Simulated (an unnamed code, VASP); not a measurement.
# Two plane-wave programs on MoS2

```xyz
6
Lattice="3.1359 0.0000 0.0000 -1.5679 2.7157 0.0000 0.0000 0.0000 45.4658" Properties=species:S:1:pos:R:3 pbc="T T T"
Mo    0.0000    0.0000   19.7817
Mo    0.0000    1.8105   25.6824
S     0.0000    1.8105   21.3819
S     1.5679    0.9052   18.1753
S     0.0000    0.0000   27.2917
S     1.5679    0.9052   24.0846
```

Alike in both runs: functional PBE; dispersion D3(BJ); k mesh 18 × 18 × 1; occupations gaussian, width 0.1 eV; no spin polarisation.

The unnamed code relaxed the structure, and its values are those at the end. VASP's run is a single point on that final structure, the one shown.

```csv
,VASP,unnamed code
version,VASP 6.6.1,unnamed code
potentials or method,"VASP PAW PBE potentials, release 64 (Mo_sv, S)","scalar-relativistic, plane waves, PAW"
plane-wave cutoff (eV),520,420
valence electrons in the cell,52,52
```

|  | VASP | unnamed code | unnamed code less VASP |
| --- | --- | --- | --- |
| gap on the k mesh at the Fermi level (eV) | none | none | - |
| rms of the force components (eV/Å) | 0.005 | 0.003 | -0.0023 |
| work function, face that differs most (eV) | 5.05 | 5.08 | +0.024 |

A gap of «none» marks a metal or a gap that the smearing closes. The unnamed code warned: «stress_scf_threshold_loose».

Cost of the runs:

- unnamed code: 87 s of wall time on 2 threads of an Intel Xeon 6975P-C (Granite Rapids), started by `dft run input.yaml --threads 2 --pin off --max-ram 5120MiB --backend cpu --events-out ev --progress --plain --runs-dir out`.

Each run was timed once on a host shared with other jobs, which can slow it. The unnamed code's time covers its whole relaxation, of 6 steps. The unnamed code was a development build.
